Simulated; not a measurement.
**A plane-wave run on LaLu3CuRh3O2**

The input, for the program (plane waves, PAW):

```yaml
crystal:
  lattice:
    - [3.628134, 0.006736, 0.000897]
    - [-0.010182, -5.478545, 0.004066]
    - [0.002611, -0.007831, 10.536079]
  atoms:
    - { symbol: Cu, position: [0.692699, 0.026817, 0.182546], spin: 1.0 }
    - { symbol: La, position: [0.194334, 0.530313, 0.172882], spin: 0.0 }
    - { symbol: O, position: [0.692685, 0.303486, 0.253064], spin: 0.0 }
    - { symbol: O, position: [0.696829, 0.745062, 0.106337], spin: 0.0 }
    - { symbol: Rh, position: [0.174535, 0.956953, 0.503975], spin: 1.0 }
    - { symbol: Rh, position: [0.200374, 0.453588, 0.686785], spin: 1.0 }
    - { symbol: Rh, position: [0.180704, 0.945399, 0.872513], spin: 1.0 }
    - { symbol: Lu, position: [0.685287, 0.440818, 0.50102], spin: 0.0 }
    - { symbol: Lu, position: [0.707476, 0.952728, 0.684363], spin: 0.0 }
    - { symbol: Lu, position: [0.704641, 0.441608, 0.869347], spin: 0.0 }
kpoints:
  mp_grid: { grid: [5, 4, 2], shift: [0.5, 0.5, 0.5] }
magnetization:
  spin_polarized: true
scf:
  occupations: { method: fermi_dirac, width: 0.0148 }
  lower_state_search: "off"
  max_iter: 200
hamiltonian:
  pseudopotentials: { kind: paw }
  xc: pbe
  hubbard:
    projectors: all-electron-ortho-atomic
    sites:
      - { species: Cu, l: d, u_eff: 2.93 }
      - { species: Rh, l: d, u_eff: 1.85 }
basis:
  ecutwfc: 420
  fft_grid_basis: typed
output:
  forces: true
  stress: true
  eigenvalues: true
  bader: true
  populations: true
  elf: true
  write_potential: true
  volumetric_format: npy
  dos:
    e_range: [-12, 8]
    de: 0.05
    projected: { site_lists: { Cu: [Cu], La: [La], Lu: [Lu], O: [O], Rh: [Rh] } }
checkpoint:
  read: saved_state
```

The run starts from an earlier solution of this cell. The state carries no moments; the state need not be the lowest.

Output (shortened):

```
SCF iter   1: F=—  Δρ=4.99e-3  dr2=1.12e-2  dr2_m=1.17e-2  M=-0.006 μB ∫|m|=0.031 μB
SCF iter   2: F=—  Δρ=3.55e-3  dr2=5.01e-3  dr2_m=5.77e-3  M=-0.006 μB ∫|m|=0.025 μB
SCF iter   3: F=—  Δρ=2.29e-3  dr2=2.21e-3  dr2_m=2.85e-3  M=-0.005 μB ∫|m|=0.020 μB
SCF iter   4: F=—  Δρ=9.21e-4  dr2=2.61e-4  dr2_m=1.41e-3  M=-0.002 μB ∫|m|=0.013 μB
SCF iter   5: F=—  Δρ=6.25e-4  dr2=8.68e-5  dr2_m=6.99e-4  M=-0.002 μB ∫|m|=0.010 μB
SCF iter   6: F=—  Δρ=4.30e-4  dr2=4.86e-5  dr2_m=3.47e-4  M=-0.001 μB ∫|m|=0.008 μB
SCF iter   7: F=—  Δρ=3.03e-4  dr2=1.03e-5  dr2_m=1.72e-4  M=-0.001 μB ∫|m|=0.007 μB
SCF iter   8: F=—  Δρ=2.16e-4  dr2=2.48e-6  dr2_m=8.52e-5  M=-0.001 μB ∫|m|=0.006 μB
SCF iter   9: F=—  Δρ=1.51e-4  dr2=1.41e-6  dr2_m=4.24e-5  M=-0.001 μB ∫|m|=0.005 μB
SCF iter  10: F=—  Δρ=3.32e-5  dr2=4.72e-6  dr2_m=1.02e-7  M=-0.000 μB ∫|m|=0.002 μB
SCF iter  11: F=—  Δρ=8.77e-6  dr2=2.13e-7  dr2_m=9.10e-8  M=-0.000 μB ∫|m|=0.002 μB
SCF iter  12: F=—  Δρ=7.80e-6  dr2=3.61e-7  dr2_m=3.00e-8  M=-0.000 μB ∫|m|=0.002 μB
SCF iter  13: F=-77415.8497 eV  Δρ=4.56e-6  dr2=9.04e-8  dr2_m=1.40e-8  M=-0.000 μB ∫|m|=0.001 μB
SCF iter  14: F=-77415.8497 eV  Δρ=2.67e-6  dr2=4.78e-8  dr2_m=6.21e-9  M=-0.000 μB ∫|m|=0.001 μB
SCF iter  15: F=-77415.8497 eV  Δρ=1.94e-6  dr2=2.63e-8  dr2_m=3.56e-9  M=-0.000 μB ∫|m|=0.001 μB
SCF iter  16: F=-77415.8497 eV  Δρ=1.67e-6  dr2=1.91e-8  dr2_m=1.90e-9  M=-0.000 μB ∫|m|=0.000 μB
SCF iter  17: F=-77415.8497 eV  Δρ=8.42e-7  dr2=1.29e-9  dr2_m=9.47e-10  M=-0.000 μB ∫|m|=0.000 μB
SCF iter  18: F=-77415.8497 eV  Δρ=6.12e-7  dr2=2.04e-9  dr2_m=3.31e-10  M=0.000 μB ∫|m|=0.000 μB
SCF iter  19: F=-77415.8497 eV  Δρ=3.01e-7  dr2=3.01e-10  dr2_m=1.16e-10  M=0.000 μB ∫|m|=0.000 μB
Magnetization: 0.0000 μB (84.0000 up, 84.0000 down)
Absolute magnetization: 0.0001 μB (∫|ρ↑−ρ↓|, with the PAW one-centre terms)
Spin contamination: 0.0000 ħ² per cell (⟨S²⟩ above its minimum at these occupations)
Per-site moments (μB) at R_I (Å): [(-1.034e-6, 0.6967), (-1.547e-6, 0.9360), (-2.292e-7, 0.6967), (5.821e-7, 0.7182), (-1.106e-6, 1.0501), (2.589e-6, 1.0858), (3.726e-5, 1.0822), (-7.739e-8, 1.0858), (-1.239e-6, 1.0501), (-4.413e-6, 1.0862)]
Free energy (F): -77415.8497 eV
Harris-Foulkes:  -77415.8497 eV  (|F-HF|=1.16e-10)
Internal energy: -77415.8469 eV  (E = F + TS)
E sigma→0 (E₀):  -77415.8483 eV
Entropy (-TS):   -0.0028 eV (-0.277 meV/atom)
Fermi energy:    12.8621 eV
--- Per-component energies (eV) ---
  E_band       = -1168.4834
  E_kinetic    = 3830.1368
  E_local      = -38753.4408  (includes V_loc(G=0)·N_el)
  E_nonlocal   = 3398.0292
  E_hartree    = 16403.6218
  E_xc         = -1694.3536
  E_vxc        = -2058.3006  (∫ρ·V_xc dr)
  E_hubbard    = 3.8488  (on-site DFT+U / exact-exchange correction)
  E_vhub       = -30.1606  (the Hubbard potential's part of the band-sum identity)
  E_paw        = -40291.1420  (= ΣΔE_a)
  E_vpaw       = -361.9994  (= ΣTr[D̂ρ^β])
  E_aug_tail   = 0.0080  (compensation charges beyond the density's cutoff)
  E_ewald      = -20312.5551
  E_smearing   = -0.0028  (= −TS)
--- Stress (GPa, compression-positive) ---
        2.7187       0.0102      -0.3755
        0.0102      -2.6815       0.3331
       -0.3755       0.3331       3.9803
  P = ⅓ Tr σ = 1.3392 GPa (13.392 kbar)
--- Bader charges: 10 sites ---
  site symbol  charge [e]  shift [e]    m [muB]
     0     Cu      0.4720     0.0093     0.0000
     1     La      1.7649     0.0003     0.0000
     2      O     -1.2741     0.0048     0.0000
     3      O     -1.2389     0.0042     0.0000
     4     Rh     -1.2191     0.0001     0.0000
     5     Rh     -1.5849     0.0001     0.0000
     6     Rh     -1.0859     0.0000     0.0000
     7     Lu      1.4466     0.0001     0.0000
     8     Lu      1.4092     0.0001     0.0000
     9     Lu      1.3101     0.0001     0.0000
```

Total energies depend on the potentials used, so only differences within one code and one set of settings carry meaning.

Origin: two films stacked, so it need not be a known compound. Caveats: the k mesh is coarse if the cell is a metal; atoms or cell far from equilibrium.

The run behind this (10 atoms in its input) took 5.1 min of wall time on 2 threads (processor not recorded). The program was a development build.
